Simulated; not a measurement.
The cell is C₃N₄ on the sites of β-Si3N4 (relaxed group P6_3/m); cell and atoms were relaxed with r2SCAN. The symmetry is P6_3/m (No. 176, hexagonal); conventional cell a = 6.415 Å, c = 2.411 Å, 6.14 Å³ an atom. Around C lie 4 N at 1.45–1.46 Å; around N lie 3 C at 1.46 Å; around N lie 3 C at 1.45 Å.

```
CELL_PARAMETERS angstrom
6.41528 0.00000 0.00000
-3.20764 5.55579 0.00000
0.00000 0.00000 2.41133
ATOMIC_POSITIONS crystal
C 0.22678 0.82157 0.75000
C 0.40520 0.22678 0.25000
C 0.82157 0.59480 0.25000
C 0.17843 0.40520 0.75000
C 0.59480 0.77322 0.75000
C 0.77322 0.17843 0.25000
N 0.33333 0.66667 0.75000
N 0.66667 0.33333 0.25000
N 0.96661 0.67000 0.75000
N 0.29661 0.96661 0.25000
N 0.67000 0.70339 0.25000
N 0.33000 0.29661 0.75000
N 0.03339 0.33000 0.25000
N 0.70339 0.03339 0.75000
```

The questions ask for values computed with an electronic-structure code on this geometry. These are computed values for a spin-unpolarised cell that may be hypothetical; none is a measurement.

(1) What gap does r2SCAN give, and where are the band edges?

(2) Estimate the gap with PBE on 6×6×10.

(3) Estimate the gap with HSE06 on 6×6×6.

(4) How does the gap change from r2SCAN to PBE0 (6×6×6)?

(5) Relaxed again with PBEsol, is the cell stable at the zone centre, and where do its optical modes lie?

(6) What do these levels agree on?

Results:

(1) With r2SCAN the valence top lies at Γ and the conduction bottom at H–K (0.48 of the way from H), 3.76 eV higher; the smallest vertical gap, at Γ, is 3.94 eV.

(2) The PBE gap is indirect, 3.25 eV (Γ to H–K (0.50 of the way from H)), below the direct gap of 3.45 eV at Γ. The gap differs by -0.51 eV from r2SCAN's.

(3) The HSE06 gap is indirect, 4.87 eV (Γ to H–K (0.48 of the way from H)), below the direct gap of 5.10 eV at Γ. The gap differs by +1.11 eV from r2SCAN's.

(4) With PBE0 the valence top lies at Γ and the conduction bottom at H–K (0.48 of the way from H), 5.65 eV higher; the smallest vertical gap, at Γ, is 5.89 eV. The gap differs by +1.89 eV from r2SCAN's.

(5) The zone-centre optical frequencies run from 173 to 1364 cm⁻¹, none imaginary (the rest of the zone wasn't tested). With the long-range field the highest mode reaches 1399 cm⁻¹.

(6) r2SCAN covers 31 % of the step from PBE to HSE06. All these functionals give a gap of the same kind, indirect.

Where an edge lies off the special points, it is a point of the mesh or the k point where a search put PBE's edge or least direct gap, reused for the other functionals, whose own edges may lie a little apart; PBE's own value is read along its path and can be a few hundredths of an eV high.

The meshes of the hybrids are coarse, so their gaps aren't converged to the digits shown.

Time and hardware: 8 timed runs behind this needed 7 s to 2.1 min of wall time each (median 25 s), on one NVIDIA H100 GPU, with 2 threads of AMD EPYC 7R13 (Zen 3). Of these: r2SCAN single point (14 atoms), 7 s; PBE band structure (14 atoms), 8.3 s; PBE relaxation (14 atoms), 23 s; PBEsol relaxation (14 atoms), 27 s; PBEsol phonon run, 1.8 min; HSE06 single point (14 atoms), 2.1 min. Each time covers all that its run computed. The hosts were shared, and the program was a development build.
